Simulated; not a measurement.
**BeSe: a single-point run**

The task is a single-point run on BeSe. The structure is shown as the input types it.

Program: an electronic-structure code. Level of theory: density functional or hybrid calculation with the settings of its input, plane waves (as first typed). These are calculated values, not measurements.

3 further runs of the same task are left out: 3 that didn't finish.

## Step 1: Starting point

The structure is cubic, space group F-43m (No. 216). Conventional cell: a = 5.162 Å, b = 5.162 Å, c = 5.162 Å, α = 90.00°, β = 90.00°, γ = 90.00°. Be (site symmetry -43m) has 4 Se at 2.24 Å as nearest neighbours. Se (site symmetry -43m) is surrounded by 4 Be at 2.24 Å.

As a file:

```cif
data_structure
_symmetry_space_group_name_H-M 'P 1'
_symmetry_Int_Tables_number 1
_cell_length_a 3.6501
_cell_length_b 3.6501
_cell_length_c 3.6501
_cell_angle_alpha 60.000
_cell_angle_beta 60.000
_cell_angle_gamma 60.000
_cell_volume 34.39
loop_
_atom_site_label
_atom_site_type_symbol
_atom_site_fract_x
_atom_site_fract_y
_atom_site_fract_z
_atom_site_occupancy
Be1 Be 0.00000 0.00000 0.00000 1
Se1 Se 0.25000 0.25000 0.25000 1
```

## Step 2: Running it

input.yaml reads:

```yaml
crystal:
  lattice:
    - [0.0, 2.5810353763, 2.5810353763]
    - [2.5810353763, 0.0, 2.5810353763]
    - [2.5810353763, 2.5810353763, 0.0]
  atoms:
    - { symbol: Be, position: [0.0, 0.0, 0.0] }
    - { symbol: Se, position: [0.25, 0.25, 0.25] }
kpoints:
  mp_grid: { grid: [1, 1, 1] }
hamiltonian:
  xc: r2scan
scf:
  occupations: { method: fixed }
  n_extra_bands: 4
output:
  forces: true
  stress: true
  eigenvalues: true
```

Command:

```console
> dft run input.yaml --threads 4 --pin off --max-ram 3686MiB --backend cpu --events-out ev --progress --plain --runs-dir out
```

**Question.** How will this run end, and is anything wrong with its input?

The program finished normally. It gives a pressure of 71 GPa, which is large; a structure far from rest gives such values too, whatever the setting.

In the input, kpoints.mp_grid.grid is [1, 1, 1]. The zone is sampled at a single point, which suits only large cells or molecules.

The test: set kpoints.mp_grid.grid to [6, 6, 6].

Timing: of two timed runs behind this (inputs of 2 atoms), the shorter needed 0.61 s of wall time and the longer 1.2 s, on 4 threads (processor not recorded). For example: r2SCAN single point, 1.2 s. The program was a development build.
